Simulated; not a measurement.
An ordered 4-atom cell of AlInAs2 on the zincblende lattice (R3m) (r2SCAN geometry), in the program:

```yaml
crystal:
  lattice:
    - [2.08229, 1.20221, 6.80839]
    - [-2.08229, 1.20221, 6.80839]
    - [0.00000, -2.40442, 6.80839]
  atoms:
    - { symbol: Al, position: [0.00025, 0.00025, 0.00025] }
    - { symbol: In, position: [0.49934, 0.49934, 0.49934] }
    - { symbol: As, position: [0.36988, 0.36988, 0.36988] }
    - { symbol: As, position: [0.88053, 0.88053, 0.88053] }
```

G0W0@PBE with 560 empty bands, a screening cutoff of 180 eV and a 4×4×4 mesh (PAW, contour deformation) gives 1.179 eV over the mesh points, from a PBE gap of 0.544 eV; it sums over 583 bands with 555 plane waves in the screening and a wave cutoff of 420 eV. G0W0 values are finite-basis, finite-mesh values. Note: simulated data, non-magnetic, for a generated structure that need not be the stable one.

**Question.** Estimate the gap with frequency model Godby-Needs pole.

**Answer.** 1.263 eV (+0.084 eV), from a Kohn-Sham gap of 0.544 eV.

**Question.** Estimate the gap with starting point PBE0.

**Answer.** 1.809 eV (+0.630 eV), from a Kohn-Sham gap of 1.978 eV.

**Question.** Another run gave a Kohn-Sham gap of 0.539 eV and a G0W0 gap of 1.216 eV, summing over 583 bands with 555 plane waves in the screening and a wave cutoff of 1143 eV. What was changed?

**Answer.** Potentials of the kind norm-conserving, with them a wave cutoff of 1143 eV. The wave cutoff gives it away.

Spin-orbit coupling is left out, which matters wherever the heavy atoms make up the band edges.

The program warns that the k mesh is coarse for exact exchange in some of these runs, so their gaps aren't converged.

With a shallow d shell on the cation, G0W0 converges slowly in bands and cutoff, so these values are in doubt.

Time and hardware: 4 timed runs behind this (inputs of 4 atoms) needed 54 s to 2.5 min of wall time each, on one NVIDIA H100 GPU, with 2 threads of AMD EPYC 7R13 (Zen 3). The hosts were shared, and the program was a development build.
